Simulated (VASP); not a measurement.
# Settings for Nb: relaxation of the cell

Nb, Im-3m (no. 229), 1 atom in the cell. PBE with TS; PAW potentials Nb_sv (PBE set). VASP 6.6.1. The cell is changed on purpose: volume scaled by 1.06.

Wanted: cell volume within 1 %; lattice lengths within 0.4 %; shortest distances from each atom, periodic images included within 0.02 Å.

What the run is for: cell.

Caution: several EDIFFG values stop at the same step here, so the series hardly tests them.

The series start from Plane-wave cutoff (eV): 440; Smearing width (eV): 0.1; k-point mesh: 12 × 12 × 12; Relaxation passes: 2; Ionic threshold (EDIFFG): -0.005; Precision mode (PREC): Accurate; Relaxation algorithm: IBRION=2 POTIM=0.5; Electronic threshold (eV): 1e-6. Each series keeps the choices made before it, and each single choice may use up half of a tolerance. Times cover all steps of a run.

## Plane-wave cutoff (eV)

| Plane-wave cutoff (eV) | Cell volume (Å³) | Lattice lengths, largest deviation against the largest value | Shortest distances from each atom, periodic images included, largest deviation (Å) |
|---|---|---|---|
| 300 | 16.41 | 0.15 % | 0.004 |
| 340 | 16.43 | 0.093 % | 0.003 |
| 380 | 16.42 | 0.11 % | 0.003 |
| 440 | 16.45 | 0.061 % | 0.002 |
| 520 | 16.48 | 0.0058 % | 0.000 |
| 620 | 16.48 | 0.0061 % | 0.000 |
| 780 (reference) | 16.48 | 0 % | 0.000 |

Chosen: 300, the loosest value from which every tighter one stays within half of the tolerance.

## Smearing width (eV)

| Smearing width (eV) | Cell volume (Å³) | Lattice lengths, largest deviation against the largest value | Shortest distances from each atom, periodic images included, largest deviation (Å) |
|---|---|---|---|
| 0.4 | 16.38 | 0.049 % | 0.001 |
| 0.3 | 16.39 | 0.026 % | 0.001 |
| 0.2 | 16.4 | 0.0083 % | 0.000 |
| 0.15 | 16.41 | 0.00036 % | 0.000 |
| 0.1 | 16.41 | 0.0036 % | 0.000 |
| 0.05 (reference) | 16.41 | 0 % | 0.000 |

Chosen: 0.4.

These runs use the 12 × 12 × 12 mesh, and narrower widths need denser meshes.

## k-point mesh

| k-point mesh | Cell volume (Å³) | Lattice lengths, largest deviation against the largest value | Shortest distances from each atom, periodic images included, largest deviation (Å) | Time (s) |
|---|---|---|---|---|
| 5 × 5 × 5 | 16.27 | 0.23 % | 0.006 | 65 |
| 6 × 6 × 6 | 15.98 | 0.83 % | 0.023 | 76 |
| 8 × 8 × 8 | 16.44 | 0.12 % | 0.003 | 63 |
| 10 × 10 × 10 | 16.27 | 0.23 % | 0.006 | 73 |
| 12 × 12 × 12 | 16.38 | 0.0043 % | 0.000 | 93 |
| 15 × 15 × 15 (reference) | 16.38 | 0 % | 0.000 | 129 |

Chosen: 12 × 12 × 12.

## Relaxation passes

| Relaxation passes | Cell volume (Å³) | Lattice lengths, largest deviation against the largest value | Shortest distances from each atom, periodic images included, largest deviation (Å) |
|---|---|---|---|
| 1 | 16.41 | 0.051 % | 0.001 |
| 2 | 16.38 | 0 % | 0.000 |
| 3 (reference) | 16.38 | 0 % | 0.000 |

Chosen: 1.

## Ionic threshold (EDIFFG)

| Ionic threshold (EDIFFG) | Cell volume (Å³) | Lattice lengths, largest deviation against the largest value | Shortest distances from each atom, periodic images included, largest deviation (Å) |
|---|---|---|---|
| -0.05 | 16.41 | 0.00072 % | 0.000 |
| -0.02 | 16.41 | 0.00072 % | 0.000 |
| -0.01 | 16.41 | 0.00072 % | 0.000 |
| -0.005 | 16.41 | 0.00072 % | 0.000 |
| -0.002 (reference) | 16.41 | 0 % | 0.000 |

Chosen: -0.05.

The chosen run and the next tighter one took the same steps, so the threshold itself isn't tested here.

## Precision mode (PREC)

| Precision mode (PREC) | Cell volume (Å³) | Lattice lengths, largest deviation against the largest value | Shortest distances from each atom, periodic images included, largest deviation (Å) | Time (s) |
|---|---|---|---|---|
| Normal | 16.41 | 0.014 % | 0.000 | 19 |
| Accurate (reference) | 16.41 | 0 % | 0.000 | 33 |

Chosen: Normal.

## Relaxation algorithm

| Relaxation algorithm | Cell volume (Å³) | Lattice lengths, largest deviation against the largest value | Shortest distances from each atom, periodic images included, largest deviation (Å) | Time (s) |
|---|---|---|---|---|
| IBRION=2 POTIM=0.5 | 16.41 | 0 % | 0.000 | 19 |
| IBRION=2 POTIM=0.2 | 16.42 | 0.0087 % | 0.000 | 18 |
| IBRION=1 POTIM=0.5 | 16.41 | 0.0025 % | 0.000 | 20 |
| IBRION=1 POTIM=0.2 | 16.42 | 0.0047 % | 0.000 | 17 |

Chosen: IBRION=2 POTIM=0.5; no other choice that stays within half of the tolerance saves 30 % of the time.

## Electronic threshold (eV)

| Electronic threshold (eV) | Cell volume (Å³) | Lattice lengths, largest deviation against the largest value | Shortest distances from each atom, periodic images included, largest deviation (Å) | Time (s) |
|---|---|---|---|---|
| 0.0001 | 16.42 | 0.012 % | 0.000 | 17 |
| 1e-5 | 16.42 | 0.0094 % | 0.000 | 18 |
| 1e-6 | 16.41 | 0.0014 % | 0.000 | 19 |
| 1e-7 (reference) | 16.41 | 0 % | 0.000 | 22 |

Chosen: 0.0001.

## All choices together

| Input | Cell volume (Å³) | Lattice lengths, largest deviation against the largest value | Shortest distances from each atom, periodic images included, largest deviation (Å) |
|---|---|---|---|
| the program's defaults (naive) | 15.98 | 1 % | 0.028 |
| chosen settings | 16.42 | 0.13 % | 0.004 |
| reference settings throughout | 16.48 | 0 % | 0.000 |

The tolerance is met.

Values of the reference run: Lattice lengths: 2.777, 2.777, 2.777 Å; Shortest distances from each atom, periodic images included: 2.777, 2.777, 2.777, 2.777 Å.

## The input

INCAR.step1:
```
GGA      = PE             # functional
IVDW     = 2              # dispersion correction
ISMEAR   = 2              # smearing method
SIGMA    = 0.4            # smearing width, eV
LWAVE    = F              # write WAVECAR
LCHARG   = F              # write CHGCAR
NSW      = 80             # ionic steps
PREC     = Normal         # precision mode
LASPH    = T              # aspherical terms in the spheres
LREAL    = F              # projectors in reciprocal space
ALGO     = Normal         # electronic algorithm
EDIFF    = 1E-4           # SCF threshold, eV
NELM     = 120            # most SCF steps
GGA_COMPAT= F            
IBRION   = 2              # ionic algorithm
ISIF     = 3              # what is computed and relaxed
EDIFFG   = -0.05          # ionic threshold
NELMIN   = 4            
ENCUT    = 300            # plane-wave cutoff, eV
POTIM    = 0.5            # step
```

INCAR.step2, as INCAR.step1 but for:
```
- NSW = 80
- IBRION = 2
- ISIF = 3
- EDIFFG = -0.05
- NELMIN = 4
- POTIM = 0.5
+ ISIF = 2
```

KPOINTS:
```
Automatic mesh
0
Gamma
  12 12 12
  0 0 0
```

POSCAR.step1:
```
Nb
1.0
   -1.6965847559      1.6965847559      1.6965847559
    1.6965847559     -1.6965847559      1.6965847559
    1.6965847559      1.6965847559     -1.6965847559
Nb
1
Direct
    0.0000000000      0.0000000000      0.0000000000
```

Commands (each step's output is kept before the next begins):
```
cat potpaw_PBE.64/Nb_sv/POTCAR > POTCAR
cp INCAR.step1 INCAR
cp POSCAR.step1 POSCAR
mpirun -np 1 vasp_std > vasp.out
cp CONTCAR POSCAR
cp INCAR.step2 INCAR
mpirun -np 1 vasp_std > vasp.out
```

The chosen input took VASP 6.6.1 17 s on 1 core (Intel Xeon Platinum 8375C @ 2.90GHz (Ice Lake)), a shared host.

## An input that fails: IBRION = 1 with the long step POTIM = 3.0

VASP's message: ERROR FEXCP: supplied Exchange-correletion table is too small, maximal index : 12102522.

Changes against the starting input:
```
(all steps)
- NSW = 80
- NELM = 120
- IBRION = 2
- POTIM = 0.5
+ NSW = 30
+ NELM = 62
+ IBRION = 1
+ POTIM = 3.0
```
